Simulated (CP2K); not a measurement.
NbW:

```
Nb W
1.0
     3.78916    0.00000    0.00000
     1.89458    3.28151    0.00000
     1.89458    1.09384    3.09384
Nb W
1 1
Direct
  0.00000 0.00000 0.00000
  0.50000 0.50000 0.50000
```

The cell was built by a generator and needn't be a form met in nature.

Base run:

| Quantity | Value |
| --- | --- |
| Program | CP2K 2026.2 |
| Functional | AM05 |
| Potentials or basis | POTENTIAL_UZH Nb GTH-PBE-q13, W GTH-PBE-q14; TZVP-MOLOPT-PBE-GTH basis |
| Density cutoff | 9184 eV |
| k mesh | 9 × 9 × 9 |
| Occupations | fermi-dirac, width 0.05 eV |
| Spin | no spin polarisation |

Its results: band gap on the k mesh none (metal or under the smearing width); pressure -5.7 GPa.

**Question.** The run is repeated on the same cell with these changes: functional from AM05 to BLYP. What comes out?

**Answer.** Band gap on the k mesh none (metal or under the smearing width); pressure 7.5 GPa.

BLYP binds less tightly than AM05, so the same cell stands under more pressure.

Caveats: the potentials were made for another functional, which shifts forces and pressure; the basis of atomic orbitals isn't converged, which shifts pressures, moduli and gaps.

Not every run made on this cell is shown here.

Of two timed runs behind this (inputs of 2 atoms), the shorter took 1.8 min of wall time and the longer 1.9 min, on one thread of Intel Xeon 6975P-C (Granite Rapids). Launch command: `OMP_NUM_THREADS=1 cp2k.psmp -i nbw_charges.inp -o nbw_charges.out`. The hosts were shared with other jobs.
